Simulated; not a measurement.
**Static calculation, Bi4Se3**

System: Bi₄Se₃, a cell derived from the structure in space group 166 by a strain and random displacements, 7 atoms in the cell.

Input (lattice in Å, positions in fractions of it; a bare `kind: paw` takes the build's default datasets)
```yaml
crystal:
  lattice:
    - [-2.06485, 3.549126, 0.00275]
    - [-4.180012, -0.029048, 0.004457]
    - [-2.096061, 1.175309, 13.415815]
  atoms:
    - { symbol: Bi, position: [0.190683, 0.687245, 0.648491] }
    - { symbol: Bi, position: [0.732729, 0.276103, 0.91688] }
    - { symbol: Bi, position: [0.318028, 0.811667, 0.219359] }
    - { symbol: Bi, position: [0.599475, 0.118085, 0.349682] }
    - { symbol: Se, position: [0.466903, 0.985679, 0.787597] }
    - { symbol: Se, position: [0.017946, 0.552945, 0.028177] }
    - { symbol: Se, position: [0.868838, 0.386777, 0.536462] }
kpoints:
  mp_grid: { grid: [3, 3, 1] }
hamiltonian:
  xc: pbe
  pseudopotentials:
    kind: paw
    paw:
      Bi: "pseudopotentials/pbe/paw/dft_paw_generated_hard_1/Bi.paw"
      Se: "pseudopotentials/pbe/paw/dft_paw_generated_hard_1/Se.paw"
scf:
  occupations: { method: fermi_dirac, width: 0.15 }
output:
  forces: true
  stress: true
```

These are results of PBE, plane waves, PAW datasets (generated hard set), not measurements.

Output, in brief

```json
{
  "Plane-wave cutoff used": "700 eV",
  "Pressure": "6.54 GPa",
  "Largest force": "1.195 eV/Å on Se6",
  "Smearing term TS": "12.7 meV/atom",
  "Valence electrons": "140",
  "Irreducible k-points": "5"
}
```

```json
{"atom": "Bi1", "Fx (eV/Å)": "0.108", "Fy (eV/Å)": "-0.389", "Fz (eV/Å)": "0.312"}
{"atom": "Bi2", "Fx (eV/Å)": "0.266", "Fy (eV/Å)": "-0.008", "Fz (eV/Å)": "0.023"}
{"atom": "Bi3", "Fx (eV/Å)": "-0.131", "Fy (eV/Å)": "-0.060", "Fz (eV/Å)": "-0.844"}
{"atom": "Bi4", "Fx (eV/Å)": "0.149", "Fy (eV/Å)": "0.013", "Fz (eV/Å)": "0.773"}
{"atom": "Se5", "Fx (eV/Å)": "0.449", "Fy (eV/Å)": "-0.288", "Fz (eV/Å)": "-0.522"}
{"atom": "Se6", "Fx (eV/Å)": "-0.661", "Fy (eV/Å)": "0.304", "Fz (eV/Å)": "0.948"}
{"atom": "Se7", "Fx (eV/Å)": "-0.179", "Fy (eV/Å)": "0.427", "Fz (eV/Å)": "-0.688"}
```

Stress tensor in GPa, compression positive:
```
 7.58 -0.50 -1.36
-0.50  7.95  0.22
-1.36  0.22  4.10
```

The stress includes the program's correction for the finite plane-wave basis.

The k-mesh is coarse, so these values belong to this mesh and can lie far from the converged ones. Spin–orbit coupling is left out, which matters for 6p elements such as Tl, Pb and Bi.
